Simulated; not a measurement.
**ZnSnN₂ (P4/mmm)**

Method: DFT PBE, scalar-relativistic, plane waves, PAW.

Settings: cutoff 420 eV, Γ-centred mesh 12×12×14 on the computed 4-atom cell, Gaussian smearing of 0.10 eV; no spin polarisation.

The structure is relaxed at this level of theory with its symmetry kept, and needn't be the ground state of this composition.

```cif
data_structure
_symmetry_space_group_name_H-M 'P4/mmm'
_symmetry_Int_Tables_number 123
_cell_length_a 4.1507
_cell_length_b 4.1507
_cell_length_c 3.1502
_cell_angle_alpha 90.000
_cell_angle_beta 90.000
_cell_angle_gamma 90.000
_cell_volume 54.27
loop_
_atom_site_label
_atom_site_type_symbol
_atom_site_symmetry_multiplicity
_atom_site_Wyckoff_symbol
_atom_site_fract_x
_atom_site_fract_y
_atom_site_fract_z
_atom_site_occupancy
Zn1 Zn 1 d 0.50000 0.50000 0.50000 1
Sn1 Sn 1 a 0.00000 0.00000 0.00000 1
N1 N 2 f 0.00000 0.50000 0.00000 1
```

| Property | Result |
| --- | --- |
| Space group | P4/mmm (No. 123) |
| Volume per atom | 13.57 Å³ |
| Formation energy from the elements' standard states (uncorrected) | +1.135 eV/atom |
| Kohn–Sham band gap | none (metal) |
| Density of states at the Fermi level | 2.2 states/eV per cell |
| Orbital (Löwdin) character within 0.5 eV of the Fermi level | N 2p 78 %, Sn 5p 9 % |
| Bader charge by site (e) | Zn (1 in the cell) 0.99, Sn (1 in the cell) 1.69, N (2 in the cell) -1.34 |

Another cell of ZnSnN2 relaxed alike, in Cm, lies 0.92 eV/atom lower, so this cell isn't the stable form at this level.

The cell was found from a structure generator's guess, not taken from experiment. Löwdin shares on free-atom orbitals overweight diffuse shells.

Wall time of the runs with 4 atoms in the input, where recorded: PBE single point, 91 s; PBE cell relaxation (2 runs), 2.7 min each. They ran on one thread of Intel Xeon at 2.7 GHz. Launch command: `dft run input.yaml --threads 1 --pin off --max-ram 2560MiB --backend cpu --events-out ev --progress --plain --runs-dir out`. The times give a sense of scale, and aren't a controlled comparison. The hosts were shared, and the program was a development build.
